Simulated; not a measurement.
Method: DFT PBE, scalar-relativistic, plane waves, PAW. Cutoff 420 eV, Γ-centred meshes of about 0.25 Å⁻¹ or finer for metals and 0.3 Å⁻¹ for insulators (2π included), Gaussian smearing. No spin polarisation.

Temperature and zero-point effects are left out.

Two relaxed structures of Be3ZnTe4:

A.

```yaml
crystal:
  lattice:
    - [2.04702, 1.18185, 13.42285]
    - [-2.04702, 1.18185, 13.42285]
    - [0.00000, -2.36369, 13.42285]
  atoms:
    - { symbol: Be, position: [0.24722, 0.24722, 0.24722] }
    - { symbol: Be, position: [0.49996, 0.49996, 0.49996] }
    - { symbol: Be, position: [0.75286, 0.75286, 0.75286] }
    - { symbol: Zn, position: [0.99911, 0.99911, 0.99911] }
    - { symbol: Te, position: [0.93332, 0.93332, 0.93332] }
    - { symbol: Te, position: [0.18626, 0.18626, 0.18626] }
    - { symbol: Te, position: [0.43905, 0.43905, 0.43905] }
    - { symbol: Te, position: [0.69221, 0.69221, 0.69221] }
```

B.

```yaml
crystal:
  lattice:
    - [8.16496, 0.00000, 0.00000]
    - [0.00000, 7.06181, 0.00000]
    - [0.00000, 0.00000, 6.72908]
  atoms:
    - { symbol: Be, position: [0.75076, 0.66416, 0.50000] }
    - { symbol: Be, position: [0.24924, 0.66416, 0.50000] }
    - { symbol: Be, position: [0.00000, 0.17336, 0.50034] }
    - { symbol: Be, position: [0.25076, 0.33584, 0.00000] }
    - { symbol: Be, position: [0.74924, 0.33584, 0.00000] }
    - { symbol: Be, position: [0.50000, 0.82664, 0.00034] }
    - { symbol: Zn, position: [0.50000, 0.16445, 0.50269] }
    - { symbol: Zn, position: [0.00000, 0.83555, 0.00269] }
    - { symbol: Te, position: [0.73704, 0.65859, 0.86661] }
    - { symbol: Te, position: [0.26296, 0.65859, 0.86661] }
    - { symbol: Te, position: [0.00000, 0.83881, 0.39705] }
    - { symbol: Te, position: [0.50000, 0.81171, 0.36670] }
    - { symbol: Te, position: [0.23704, 0.34141, 0.36661] }
    - { symbol: Te, position: [0.76296, 0.34141, 0.36661] }
    - { symbol: Te, position: [0.50000, 0.16119, 0.89705] }
    - { symbol: Te, position: [0.00000, 0.18829, 0.86670] }
```

**Question.** Which form is favoured at zero pressure, and by what margin per atom?

**Answer.** B is lower, by 12 meV/atom. A has Be and Zn ordered on zinc blende sites, space group R3m (No. 160), 24.4 Å³/atom and a gap of 1.77 eV on its mesh; B has Be and Zn ordered on wurtzite sites, space group Pmn2_1 (No. 31), 24.2 Å³/atom and a gap of 1.81 eV. In A, Be on its first site is surrounded by 4 Te at 2.45–2.49 Å; Zn has 4 Te at 2.59–2.65 Å; Te on its first site has 3 Be at 2.49 Å and 1 Zn at 2.65 Å; 5 more sites not described. In B, Be on a site of symmetry 1 is surrounded by 4 Te at 2.45–2.48 Å; Zn has 4 Te at 2.65 Å; Te on a site of symmetry 1 is surrounded by 3 Be at 2.44–2.47 Å and 1 Zn at 2.65 Å; 3 more sites not described. Both come from trial cells of a structure search.

These runs have no spin–orbit coupling, which can matter for Te. Kohn–Sham gaps at this level usually fall short of measured ones. The missing spin–orbit coupling can work the other way here. With atoms moved at random, B came back. A had no clear such test and can be a saddle point.

Run times: of two of the runs behind this (PBE cell relaxation; inputs of 8 to 16 atoms), the shorter took 3.5 min of wall time and the longer 5.5 min, on one thread of Intel Xeon 6975P-C (Granite Rapids). Launch command: `dft run input.yaml --threads 1 --pin off --max-ram 2560MiB --backend cpu --events-out ev --progress --plain --runs-dir out`. The hosts were shared with other jobs. The program was a development build.
